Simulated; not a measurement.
Input, command and steps of a relaxation.

```yaml
crystal:
  lattice:
    - [7.0965439069, 0.0, 0.0]
    - [0.0, 3.8046257233, 0.0]
    - [0.0, 0.0, 5.2342661428]
  atoms:
    - { symbol: Sr, position: [0.18, 0.25, 0.125] }
    - { symbol: Sr, position: [0.82, 0.75, 0.875] }
    - { symbol: Sr, position: [0.32, 0.75, 0.625] }
    - { symbol: Sr, position: [0.68, 0.25, 0.375] }
    - { symbol: O, position: [0.036, 0.25, 0.61] }
    - { symbol: O, position: [0.964, 0.75, 0.39] }
    - { symbol: O, position: [0.464, 0.75, 0.11] }
    - { symbol: O, position: [0.536, 0.25, 0.89] }
basis:
  ecutwfc: 420
kpoints:
  mp_grid: { grid: [4, 4, 4] }
hamiltonian:
  xc: pbe
scf:
  occupations: { method: gaussian, width: 0.1 }
  lower_state_search: "off"
output:
  forces: true
  stress: true
  eigenvalues: true
relax:
  adjacent_minimum: "off"
  f_tol: 0.04
  max_steps: 70
  cell: { stress_tol: 0.4 }
```

```bash
dft run input.yaml --threads 1 --pin off --max-ram 2560MiB --backend cpu --events-out ev --progress --plain --runs-dir out
```

Method: DFT PBE, scalar-relativistic, plane waves, PAW.

Of 14 frames 10 are shown, positions in Å and forces in eV/Å; the SCF threshold varies from step to step. Steps run on the plane waves of an earlier cell, with a Pulay correction in the pressure. The basis is chosen afresh for the last frame, the zero of the energies, and at times for earlier ones too; energy and pressure step there, also at an unchanged geometry.

```xyz
8
Lattice="7.0965 0.0000 0.0000 0.0000 3.8046 0.0000 0.0000 0.0000 5.2343" Properties=species:S:1:pos:R:3:forces:R:3 pbc="T T T" step=1 free_energy_over_end_meV_per_atom=1211.42 pressure_GPa=-1.25
Sr    1.2774    0.9512    0.6543    0.6575    0.0000    0.6915
Sr    5.8192    2.8535    4.5800   -0.6575    0.0000   -0.6915
Sr    2.2709    2.8535    3.2714   -0.6575    0.0000    0.6915
Sr    4.8257    0.9512    1.9628    0.6575    0.0000   -0.6915
O     0.2555    0.9512    3.1929    1.8038    0.0000    4.1801
O     6.8411    2.8535    2.0414   -1.8038    0.0000   -4.1801
O     3.2928    2.8535    0.5758   -1.8038    0.0000    4.1801
O     3.8037    0.9512    4.6585    1.8038    0.0000   -4.1801
8
Lattice="6.9091 0.0000 0.0000 0.0000 3.8877 0.0000 0.0000 0.0000 5.1847" Properties=species:S:1:pos:R:3:forces:R:3 pbc="T T T" step=2 free_energy_over_end_meV_per_atom=741.19 pressure_GPa=-3.02
Sr    1.2762    0.9719    0.6879    0.4619    0.0000    0.4775
Sr    5.6329    2.9158    4.4968   -0.4619    0.0000   -0.4775
Sr    2.1784    2.9158    3.2802   -0.4619    0.0000    0.4775
Sr    4.7307    0.9719    1.9044    0.4619    0.0000   -0.4775
O     0.3230    0.9719    3.3404    1.2025    0.0000    2.9573
O     6.5861    2.9158    1.8443   -1.2025    0.0000   -2.9573
O     3.1315    2.9158    0.7480   -1.2025    0.0000    2.9573
O     3.7776    0.9719    4.4366    1.2025    0.0000   -2.9573
8
Lattice="6.5861 0.0000 0.0000 0.0000 3.8623 0.0000 0.0000 0.0000 5.2774" Properties=species:S:1:pos:R:3:forces:R:3 pbc="T T T" step=4 free_energy_over_end_meV_per_atom=295.96 pressure_GPa=1.31
Sr    1.2806    0.9656    0.7896    0.0594    0.0000    0.2725
Sr    5.3055    2.8967    4.4879   -0.0594    0.0000   -0.2725
Sr    2.0124    2.8967    3.4283   -0.0594    0.0000    0.2725
Sr    4.5736    0.9656    1.8491    0.0594    0.0000   -0.2725
O     0.4056    0.9656    3.7827    0.1296    0.0000    0.7631
O     6.1804    2.8967    1.4947   -0.1296    0.0000   -0.7631
O     2.8874    2.8967    1.1440   -0.1296    0.0000    0.7631
O     3.6987    0.9656    4.1334    0.1296    0.0000   -0.7631
8
Lattice="6.6092 0.0000 0.0000 0.0000 3.8330 0.0000 0.0000 0.0000 5.5285" Properties=species:S:1:pos:R:3:forces:R:3 pbc="T T T" step=5 free_energy_over_end_meV_per_atom=235.41 pressure_GPa=-0.15
Sr    1.3014    0.9583    0.8902   -0.2151    0.0000    0.0021
Sr    5.3079    2.8748    4.6383    0.2151    0.0000   -0.0021
Sr    2.0033    2.8748    3.6544    0.2151    0.0000    0.0021
Sr    4.6060    0.9583    1.8741   -0.2151    0.0000   -0.0021
O     0.4178    0.9583    4.1156    0.0680    0.0000    0.3200
O     6.1915    2.8748    1.4129   -0.0680    0.0000   -0.3200
O     2.8869    2.8748    1.3513   -0.0680    0.0000    0.3200
O     3.7224    0.9583    4.1771    0.0680    0.0000   -0.3200
8
Lattice="7.0958 0.0000 0.0000 0.0000 3.5619 0.0000 0.0000 0.0000 5.9587" Properties=species:S:1:pos:R:3:forces:R:3 pbc="T T T" step=7 free_energy_over_end_meV_per_atom=118.51 pressure_GPa=-0.55
Sr    1.0653    0.8905    1.1419   -0.1853    0.0000    0.2900
Sr    6.0305    2.6715    4.8167    0.1853    0.0000   -0.2900
Sr    2.4826    2.6715    4.1213    0.1853    0.0000    0.2900
Sr    4.6132    0.8905    1.8374   -0.1853    0.0000   -0.2900
O     0.7604    0.8905    4.6476    0.1485    0.0000    0.0672
O     6.3353    2.6715    1.3110   -0.1485    0.0000   -0.0672
O     2.7875    2.6715    1.6683   -0.1485    0.0000    0.0672
O     4.3083    0.8905    4.2903    0.1485    0.0000   -0.0672
8
Lattice="7.2201 0.0000 0.0000 0.0000 3.5852 0.0000 0.0000 0.0000 5.6969" Properties=species:S:1:pos:R:3:forces:R:3 pbc="T T T" step=8 free_energy_over_end_meV_per_atom=63.02 pressure_GPa=-1.09
Sr    0.9474    0.8963    1.2472   -0.0055    0.0000    0.2729
Sr    6.2727    2.6889    4.4498    0.0055    0.0000   -0.2729
Sr    2.6626    2.6889    4.0956    0.0055    0.0000    0.2729
Sr    4.5574    0.8963    1.6013   -0.0055    0.0000   -0.2729
O     0.8440    0.8963    4.4170    0.1619    0.0000   -0.0374
O     6.3761    2.6889    1.2800   -0.1619    0.0000    0.0374
O     2.7661    2.6889    1.5685   -0.1619    0.0000   -0.0374
O     4.4540    0.8963    4.1284    0.1619    0.0000    0.0374
8
Lattice="7.2932 0.0000 0.0000 0.0000 3.6709 0.0000 0.0000 0.0000 5.1895" Properties=species:S:1:pos:R:3:forces:R:3 pbc="T T T" step=10 free_energy_over_end_meV_per_atom=2.53 pressure_GPa=0.87
Sr    0.8894    0.9177    1.3030    0.1338    0.0000   -0.0196
Sr    6.4038    2.7532    3.8865   -0.1338    0.0000    0.0196
Sr    2.7572    2.7532    3.8977   -0.1338    0.0000   -0.0196
Sr    4.5360    0.9177    1.2917    0.1338    0.0000    0.0196
O     0.8910    0.9177    3.9250    0.0841    0.0000   -0.1165
O     6.4023    2.7532    1.2645   -0.0841    0.0000    0.1165
O     2.7557    2.7532    1.3303   -0.0841    0.0000   -0.1165
O     4.5376    0.9177    3.8592    0.0841    0.0000    0.1165
8
Lattice="7.3430 0.0000 0.0000 0.0000 3.6816 0.0000 0.0000 0.0000 5.2005" Properties=species:S:1:pos:R:3:forces:R:3 pbc="T T T" step=11 free_energy_over_end_meV_per_atom=0.41 pressure_GPa=-0.27
Sr    0.9185    0.9204    1.2993   -0.0019    0.0000    0.0045
Sr    6.4244    2.7612    3.9012    0.0019    0.0000   -0.0045
Sr    2.7530    2.7612    3.8995    0.0019    0.0000    0.0045
Sr    4.5900    0.9204    1.3009   -0.0019    0.0000   -0.0045
O     0.9159    0.9204    3.8996    0.0051    0.0000    0.0025
O     6.4271    2.7612    1.3009   -0.0051    0.0000   -0.0025
O     2.7556    2.7612    1.2993   -0.0051    0.0000    0.0025
O     4.5874    0.9204    3.9011    0.0051    0.0000   -0.0025
8
Lattice="7.3344 0.0000 0.0000 0.0000 3.6747 0.0000 0.0000 0.0000 5.1930" Properties=species:S:1:pos:R:3:forces:R:3 pbc="T T T" step=13 free_energy_over_end_meV_per_atom=0.22 pressure_GPa=0.12
Sr    0.9161    0.9187    1.2995    0.0023    0.0000   -0.0076
Sr    6.4183    2.7560    3.8935   -0.0023    0.0000    0.0076
Sr    2.7511    2.7560    3.8960   -0.0023    0.0000   -0.0076
Sr    4.5833    0.9187    1.2970    0.0023    0.0000    0.0076
O     0.9184    0.9187    3.8932   -0.0041    0.0000    0.0060
O     6.4160    2.7560    1.2998    0.0041    0.0000   -0.0060
O     2.7488    2.7560    1.2967    0.0041    0.0000    0.0060
O     4.5856    0.9187    3.8963   -0.0041    0.0000   -0.0060
8
Lattice="7.3344 0.0000 0.0000 0.0000 3.6747 0.0000 0.0000 0.0000 5.1930" Properties=species:S:1:pos:R:3:forces:R:3 pbc="T T T" step=14 free_energy_over_end_meV_per_atom=0.00 pressure_GPa=0.15
Sr    0.9161    0.9187    1.2995    0.0023    0.0000   -0.0076
Sr    6.4183    2.7560    3.8935   -0.0023    0.0000    0.0076
Sr    2.7511    2.7560    3.8960   -0.0023    0.0000   -0.0076
Sr    4.5833    0.9187    1.2970    0.0023    0.0000    0.0076
O     0.9184    0.9187    3.8932   -0.0041    0.0000    0.0060
O     6.4160    2.7560    1.2998    0.0041    0.0000   -0.0060
O     2.7488    2.7560    1.2967    0.0041    0.0000    0.0060
O     4.5856    0.9187    3.8963   -0.0041    0.0000   -0.0060
```

The start puts this composition into another compound's structure type, which needn't suit it. At the end the space group is Fm-3m (tolerance 0.05 Å).

Time: 110 s on 1 thread of Arm Neoverse V2 (shared host), peak memory 0.43 GiB.

The k mesh is coarse.